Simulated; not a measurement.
ScIn3: pressure and formation energy against volume per atom

Plane-wave density functional theory, PAW datasets, Gaussian smearing 0.05 eV: one cell in which all forces lie under 0.002 eV/angstrom; stress (xx yy zz yz xz xy) and pressure positive in compression; site moments are of spin alone; formation energy from the elements run alike, uncorrected. The results are calculated, by an electronic-structure code.

Cell of the first row (space group Pm-3m, No. 221):
```
CELL_PARAMETERS angstrom
4.39320 0.00000 0.00000
0.00000 4.39320 0.00000
0.00000 0.00000 4.39320
ATOMIC_POSITIONS crystal
Sc 0.00000 0.00000 0.00000
In 0.00000 0.50000 0.50000
In 0.50000 0.50000 0.00000
In 0.50000 0.00000 0.50000
```

Settings of every row: paw set soft_2; functional PBEsol; spin treatment none; moment partition spheres; spin axis none; wave cutoff 420 eV; k mesh 8x8x8; SCF start atoms; lower state search light; symmetry use detected.

Atom first moment, atom hubbard u: 0 on all atoms.

| row | volume per atom (Å³) | pressure (GPa) | formation energy (eV per atom) |
| --- | --- | --- | --- |
| 1 | 21.197 | ? | ? |
| 2 | 21.639 | 1.376 | -0.3715 |
| 3 | 22.08 | -0.004 | -0.3734 |
| 4 | 22.084 | -0.015 | -0.3733 |
| 5 | 22.264 | -0.534 | -0.3731 |
| 6 | 22.401 | -0.918 | -0.3724 |
| 7 | 22.451 | -1.055 | -0.3721 |
| 8 | 22.522 | -1.248 | -0.3716 |
| 9 | 22.719 | -1.769 | -0.3698 |
| 10 | 22.963 | -2.383 | -0.3666 |

Question: what pressure and formation energy should row 1 give?

Worked fit of pressure. Take u = (V_r/V)^(2/3) − 1 with V_r = 22.401 Å³ an atom, which is twice the finite (Eulerian) strain; such expansions in the strain, on which the Birch-Murnaghan equation of state is built, carry the rest volume and the bulk modulus. The shown rows have u = 0.02334, 0.00967, 0.00955, 0.0041, 0, -0.00149, -0.00358, -0.00935, -0.01638. Least squares give pressure = −0.9199 + 92.947 × u + 228.29 × u² GPa; a straight line predicts inner rows, each left out in turn, worse (root mean square 0.024 against 0.0032 GPa). The rows lie off it by 0.002, -0.004, -0.004, 0.001, 0.002, 0.003, 0.002, 0.000, -0.002. The withheld row has u = 0.03752, so the fit gives −0.9199 + 92.947 × (0.03752) + 228.29 × (0.03752)² = 2.889 GPa.

The calculation gave 2.956 GPa. The fit lies 0.067 GPa (2.3 % of the value, 1.3 % of the column's range) below it; its largest miss of a shown row is 0.004 GPa. This row lies beyond the range of the fit.

Worked fit of formation energy. Take u = (V_r/V)^(2/3) − 1 with V_r = 22.401 Å³ an atom, which is twice the finite (Eulerian) strain; such expansions in the strain, on which the Birch-Murnaghan equation of state is built, carry the rest volume and the bulk modulus. The shown rows have u = 0.02334, 0.00967, 0.00955, 0.0041, 0, -0.00149, -0.00358, -0.00935, -0.01638. Least squares give formation energy = −0.37243 − 0.1922 × u + 9.943 × u² eV per atom; a straight line predicts inner rows, each left out in turn, worse (root mean square 0.0011 against 4.8e-05 eV per atom). The rows lie off it by 0.0000, 0.0000, 0.0001, 0.0000, 0.0000, 0.0000, 0.0000, 0.0000, 0.0000. The withheld row has u = 0.03752, so the fit gives −0.37243 − 0.1922 × (0.03752) + 9.943 × (0.03752)² = -0.3656 eV per atom.

The calculation gave -0.3656 eV per atom. The fit meets it to the printed digit. This row lies beyond the range of the fit.

Run times: 10 timed runs behind this (PBEsol single point; inputs of 4 atoms) took 1.2 to 4.1 s of wall time each (median 2.8 s), on 4 threads of Arm Neoverse V2 (where recorded). Launch command of the longest: `dft run input.yaml --threads 4 --pin off --max-ram 4096MiB --backend cpu --events-out ev --progress --plain --runs-dir out`. Some hosts were shared with other jobs. The program was a development build.
